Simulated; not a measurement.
Level of theory: DFT PBE, scalar-relativistic, plane waves, PAW. Settings: cutoff 420 eV, Γ-centred meshes spaced at most about 0.3 Å⁻¹ (2π included), Gaussian smearing. No spin polarisation.

Each guess is relaxed in cell and atoms at zero pressure, on a coarse mesh first where it starts far from rest and then on a converged one. The steps can't lower the symmetry of the start, but it can rise. Energies are static (0 K, no zero-point motion).

Two unrelaxed guesses for Mg3Cd2O5:

A.

```cif
data_structure
_symmetry_space_group_name_H-M 'R-3m:H'
_symmetry_Int_Tables_number 166
_cell_length_a 3.4431
_cell_length_b 3.4431
_cell_length_c 42.1686
_cell_angle_alpha 90.000
_cell_angle_beta 90.000
_cell_angle_gamma 120.000
_cell_volume 432.92
loop_
_atom_site_label
_atom_site_type_symbol
_atom_site_symmetry_multiplicity
_atom_site_Wyckoff_symbol
_atom_site_fract_x
_atom_site_fract_y
_atom_site_fract_z
_atom_site_occupancy
Mg1 Mg 6 c 0.33333 0.66667 0.06667 1
Mg2 Mg 3 a 0.00000 0.00000 0.00000 1
Cd1 Cd 6 c 0.00000 0.00000 0.20000 1
O1 O 6 c 0.66667 0.33333 0.03333 1
O2 O 6 c 0.66667 0.33333 0.23333 1
O3 O 3 b 0.33333 0.66667 0.16667 1
```

B.

```cif
data_structure
_symmetry_space_group_name_H-M 'I4/mmm'
_symmetry_Int_Tables_number 139
_cell_length_a 3.4431
_cell_length_b 3.4431
_cell_length_c 24.3460
_cell_angle_alpha 90.000
_cell_angle_beta 90.000
_cell_angle_gamma 90.000
_cell_volume 288.61
loop_
_atom_site_label
_atom_site_type_symbol
_atom_site_symmetry_multiplicity
_atom_site_Wyckoff_symbol
_atom_site_fract_x
_atom_site_fract_y
_atom_site_fract_z
_atom_site_occupancy
Mg1 Mg 4 e 0.50000 0.50000 0.40000 1
Mg2 Mg 2 b 0.50000 0.50000 0.00000 1
Cd1 Cd 4 e 0.50000 0.50000 0.20000 1
O1 O 2 a 0.00000 0.00000 0.00000 1
O2 O 4 e 0.50000 0.50000 0.10000 1
O3 O 4 e 0.00000 0.00000 0.20000 1
```

Question: Where do they end, and which end is lower?

Answer: A ends lower, by 28 meV/atom. A: R-3m at 14.4 Å³/atom → R-3m at 11.2 Å³/atom; B: I4/mmm at 14.4 Å³/atom → I4/mmm at 11.5 Å³/atom. Counting O atoms around Cd and Mg (those within 1.25 times the shortest such distance or 1.15 times the sum of covalent radii, 1.27 where that leaves under three; a plus sign parts nearer from farther groups; a slash parts the counts of unlike sites), the end of A has Mg 6, Cd 6 and the end of B has Mg 2+4/6, Cd 5+1. End of A. Conventional cell: a = 3.137 Å, c = 39.373 Å. Mg on a site of symmetry 3m is surrounded by 6 O at 2.15–2.18 Å; Cd has 6 O at 2.33–2.36 Å; O on a site of symmetry 3m is surrounded by 6 Mg at 2.18 Å; 3 more sites not described. End of B. Conventional cell: a = 3.189 Å, c = 22.535 Å. Mg on a site of symmetry 4mm has 1 O at 2.07 Å and 5 O at 2.20–2.25 Å; Cd is surrounded by 5 O at 2.26–2.35 Å and 1 O at 2.60 Å; around O on a site of symmetry 4/mmm lie 2 Mg at 2.07 Å and 4 Mg at 2.25 Å; 3 more sites not described.

Shaken at random and relaxed again, the end of A came back. Shaken at random and relaxed again, the end of B came back.
